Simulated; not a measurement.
Trial structure of SiO₂, not yet relaxed:

```cif
data_structure
_symmetry_space_group_name_H-M 'C2/m'
_symmetry_Int_Tables_number 12
_cell_length_a 5.1438
_cell_length_b 7.4740
_cell_length_c 4.8038
_cell_angle_alpha 90.000
_cell_angle_beta 121.692
_cell_angle_gamma 90.000
_cell_volume 157.14
loop_
_atom_site_label
_atom_site_type_symbol
_atom_site_symmetry_multiplicity
_atom_site_Wyckoff_symbol
_atom_site_fract_x
_atom_site_fract_y
_atom_site_fract_z
_atom_site_occupancy
Si1 Si 4 g 0.50000 0.18254 0.00000 1
Si2 Si 2 d 0.50000 0.00000 0.50000 1
O1 O 4 i 0.67330 0.00000 0.26922 1
O2 O 8 j 0.70486 0.16946 0.78756 1
```

All numbers below come from DFT PBE, scalar-relativistic, plane waves, PAW. Plane waves to 420 eV, a k mesh through Γ of 4×4×4 on the computed 9-atom cell and Gaussian smearing (0.10 eV); no spin polarisation.

Formation energies are uncorrected and refer to the elements' standard structures at the same level (O₂ as a molecule).

Question: Estimate its pressure, forces and energy as it stands.

Answer: The pressure is 17.7 GPa (the mean over three directions, positive in compression), the largest force is 2.93 eV/Å, and the energy is −2.43 eV/atom against the elements. The shortest distance is 1.72 Å.

Question: Is it a good guess?

Answer: A fair one: relaxing gains about 0.07 eV/atom in 14 ionic steps and ends at −2.500 eV/atom on the finer mesh. The symmetry stays C2/m (No. 12). The volume per atom grows by 3.2 %, from 8.7 to 9.0 Å³. The shortest distance goes from 1.72 Å (Si–O) to 1.76 Å (Si–O). Conventional cell: a = 5.010 Å, b = 7.689 Å, c = 4.741 Å, β = 117.4°. Si on a site of symmetry 2 has 6 O at 1.77–1.83 Å; around Si on a site of symmetry 2/m lie 6 O at 1.76–1.82 Å; O on a site of symmetry m is surrounded by 3 Si at 1.76–1.83 Å; 1 more site not described.

The last run used a 6×6×6 mesh for its 9-atom cell and Gaussian smearing of 0.02 eV. The relaxation can't lower the symmetry of the start, and the grade says only how near the guess is to its own end. A later test with randomly moved atoms came back to the same energy, though modes that don't fit the test's cell weren't probed.

Wall time of the runs with 9 atoms in the input, where recorded: PBE single point, 3.8 s; PBE cell relaxation (2 runs), 32 to 58 s each. They ran on one thread of Intel Xeon Platinum 8259CL (Skylake/Cascade Lake). Launch command: `dft run input.yaml --threads 1 --pin off --max-ram 2560MiB --backend cpu --events-out ev --progress --plain --runs-dir out`. The times give a sense of scale, and aren't a controlled comparison. The hosts were shared, and the program was a development build.
